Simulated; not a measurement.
Below is a relaxed structure of Ti₃NO₂. The cell was found from a structure generator's guess, not taken from experiment.

All numbers below come from DFT PBE, scalar-relativistic, plane waves, PAW. Cutoff 420 eV, Γ-centred mesh, Gaussian smearing, collinear spin.

```
Ti N O
1.0
     2.85734    0.00000    0.00000
    -1.42867    2.47453    0.00000
     0.00000    0.00000    8.32370
Ti N O
3 1 2
Direct
  0.66667 0.33333 0.00000
  0.66667 0.33333 0.34064
  0.66667 0.33333 0.65936
  0.00000 0.00000 0.50000
  0.00000 0.00000 0.16629
  0.00000 0.00000 0.83371
```

The zero of energy is the elements' standard structures at the same level (N₂, O₂ as molecules); no fitted shifts are applied.

Problem. Find its symmetry and describe it.

Solution. P-6m2 (No. 187), with N and O ordered on tungsten carbide sites. Conventional cell: a = 2.857 Å, c = 8.324 Å. Ti on a site of symmetry -6m2 is surrounded by 6 O at 2.15 Å and 8 Ti at 2.84–2.86 Å; Ti on a site of symmetry 3m has 3 N at 2.12 Å, 3 O at 2.20 Å, 1 Ti at 2.65 Å and 7 Ti at 2.84–2.86 Å; N has 6 Ti at 2.12 Å; O is surrounded by 6 Ti at 2.15–2.20 Å.

Problem. What is its formation energy per atom?

Solution. −2.12 eV/atom.

Problem. Is it a metal?

Solution. Yes, bands cross the Fermi level on the 18×18×6 mesh.

Problem. Which magnetic moments does it keep?

Solution. 0.00 μB per atom net, the space between the atoms included; by site: all under 0.1 μB.

The last run used collinear spin, an 18×18×6 mesh (in the run's order of axes) for its 6-atom cell and Gaussian smearing of 0.10 eV. A structure relaxed within its symmetry needn't be a true minimum. Another cell of Ti3NO2 relaxed alike but without spin, in P-3m1, lies 27 meV/atom lower, so this cell isn't the stable form at this level.

Wall times with 6 atoms in the input, where recorded: PBE single point, 20 s; PBE cell relaxation (3 runs), 2.2 to 10 min each. They ran on one thread of Intel Xeon at 2.5 GHz (Skylake/Cascade Lake). Launch command: `dft run input.yaml --threads 1 --pin off --max-ram 2560MiB --backend cpu --events-out ev --progress --plain --runs-dir out`. Each time covers all that its run computed. The hosts were shared with other jobs. The program was a development build.
